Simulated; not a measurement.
# Settings compared: InHO₂

Launch command:

```bash
dft run input.yaml --threads 1 --pin off --max-ram 2560MiB --backend cpu --events-out ev --progress --plain --runs-dir out
```

input.yaml:

```yaml
crystal:
  lattice:
    - [5.185299, 0.0, 0.0]
    - [0.0, 4.648005, 0.0]
    - [0.0, 0.0, 3.116183]
  atoms:
    - { symbol: In, position: [0.0, 0.2749, 0.0] }
    - { symbol: In, position: [0.5, 0.7251, 0.5] }
    - { symbol: O, position: [0.344, 0.4987, 0.0] }
    - { symbol: O, position: [0.844, 0.5013, 0.5] }
    - { symbol: O, position: [0.647, 0.9992, 0.0] }
    - { symbol: O, position: [0.147, 0.0008, 0.5] }
    - { symbol: H, position: [0.5166, 0.1998, 0.0] }
    - { symbol: H, position: [0.0166, 0.8002, 0.5] }
  symmetry: { tolerance: 0.0003 }
kpoints:
  mp_grid: { grid: [4, 4, 6], shift: [0, 0, 0] }
magnetization:
  spin_polarized: false
scf:
  occupations: { method: fermi_dirac }
hamiltonian:
  pseudopotentials: { kind: paw }
  xc: pbe
basis:
  ecutwfc: 420
output:
  forces: true
  stress: true
  eigenvalues: true
  write_density: true
  write_potential: true
  elf: true
  volumetric_format: npy
```

Origin of the cell: a known structure type with other elements, at an estimated volume, so it need not be a known compound.

The smearing width isn't typed, so it takes its default of 0.1 eV.

Output of this run (shortened):

```
Pseudopotentials: kind: paw
Pseudopotential: In, paw, valence charge 13, recommended cutoff 420 eV (normal), In.paw
Pseudopotential: O, paw, valence charge 6, recommended cutoff 420 eV (normal), O.paw
Pseudopotential: H, paw, valence charge 1, recommended cutoff 420 eV (normal), H.paw
Functional definition: PBE
  exchange = pbe_x(kappa = kappa, mu = beta*pi^2/3)
  correlation = pbe_c(beta = beta)
Crystal: 8 atoms, lattice volume = 75.104 Å³
Basis set: ecut = 420 eV, 1473 PW (Γ), exchange–correlation on 72×64×48 points (8 copies of the dense FFT grid, shifted against one another)
Bands: 34, of which v1, the nominal top of the filled ones, is band 26 counted from 1 (25 counted from 0)
Symmetry: 4 space group operations
Space group: Pmn21 (ITA 31), of the structure as read, at distance tolerance 1.3e-3 Å
[… 7 lines left out …]
Initial density: superposition of atomic densities (neutral atoms: chi_scale 0, normalization atom), corrected by the library's trained network
Functional: x = pbe(κ = 0.804, μ = 0.219515), c = pbe(β = 0.066725)
SCF iter   1: F=—  HF=-13496.982531 eV  Δρ=1.95e-3  dr2=1.42e-3  defer=4
SCF iter   2: F=—  HF=-13496.982859 eV  Δρ=7.65e-4  dr2=1.51e-4  defer=10
SCF iter   3: F=—  HF=-13496.983094 eV  Δρ=2.98e-4  dr2=2.88e-5  defer=10
SCF iter   4: F=—  HF=-13496.983123 eV  Δρ=6.89e-5  dr2=2.34e-6  defer=10
SCF iter   5: F=—  HF=-13496.983125 eV  Δρ=3.17e-5  dr2=5.57e-7  defer=10
SCF iter   6: F=-13496.983125 eV  HF=-13496.983125 eV  Δρ=9.07e-6  dr2=4.38e-8
SCF 1 converged in 6 iterations: F = -13496.983125 eV  dr2 = 4.38e-8
SCF converged after 6 iterations
Free energy (F): -13496.983125 eV
Harris-Foulkes:  -13496.983125 eV  (|F-HF|=4.52e-8)
Internal energy: -13496.983124 eV  (E = F + TS)
E sigma→0 (E₀):  -13496.983124 eV
Entropy (-TS):   -0.000001 eV (-0.000 meV/atom)
Fermi energy:    9.722015 eV
--- Per-component energies (eV) ---
  E_band       = -3.875635
  E_kinetic    = 1226.747862
  E_local      = -3375.718415  (includes V_loc(G=0)·N_el)
  E_nonlocal   = 940.522446
  E_hartree    = 1287.258157
  E_xc         = -742.361391
  E_vxc        = -597.844020  (∫ρ·V_xc dr)
  E_paw        = -8957.857314  (= ΣΔE_a)
  E_vpaw       = -772.109303  (= ΣTr[D̂ρ^β])
  E_aug_tail   = 0.008066  (compensation charges beyond the density's cutoff)
  E_ewald      = -3875.582534
  E_smearing   = -0.000001  (= −TS)
  Σ components = -13496.983125   (vs F -13496.983125, Δ=0.00e0)
--- Forces (eV/Å), atoms counted from 1 ---
  atom   1  In    -0.127733    -0.781201     0.000000
  atom   2  In    -0.127733     0.781201     0.000000
  atom   3  O      0.485764    -1.477900     0.000000
  atom   4  O      0.485764     1.477900     0.000000
  atom   5  O     -1.595967     3.051987     0.000000
  atom   6  O     -1.595967    -3.051987     0.000000
  atom   7  H      1.237958    -1.744104     0.000000
  atom   8  H      1.237958     1.744104     0.000000
  max |Σ_I F_I| component: 4.24e-5 eV/Å
--- Stress (GPa, compression-positive) ---
       16.149801      -0.000000       0.000000
       -0.000000       5.913160       0.000000
        0.000000       0.000000      32.203120
  P = ⅓ Tr σ = 18.0887 GPa (180.887 kbar)
```

The same input was run again with these changes:

1. `kpoints.mp_grid.shift` [0, 0, 0] → [0.5, 0.5, 0.5]; `scf.mixing.algorithm` default → anderson; `scf.mixing.beta` default → 0.9; `scf.mixing.ndim` default → 8; `basis.ecutwfc` 420 → "200 eV"
2. `kpoints.mp_grid.grid` [4, 4, 6] → [6, 6, 9]
3. `scf.occupations.method` fermi_dirac → gaussian; `scf.occupations.width` default → 0.001
4. `scf.occupations` { method: fermi_dirac } → { method: fixed }; `scf.max_iter` default → 50

```tsv
run	end	SCF iterations	P (GPa)	max force component (eV/Å)	moment (μB)	ΔE(σ→0) (meV/atom)
base	converged	6	18.09	3.052	–	0
1	converged	8	34.75	3.490	–	5135.09
2	converged	6	18.09	3.052	–	-0.09
3	converged	6	18.09	3.052	–	0.00
4	converged	6	18.09	3.052	–	0.00
```

Energies are compared only where functional, datasets, charge and starting cell are the same.

Not properties of the system: run 1 (too coarse or loose: `basis.ecutwfc` = "200 eV").

Run 1: the cutoff lies below the datasets' advice.

The base run ran for 13 s on 1 thread of Arm Neoverse V1 (shared host), peak memory 0.34 GiB, from the program's own first density.
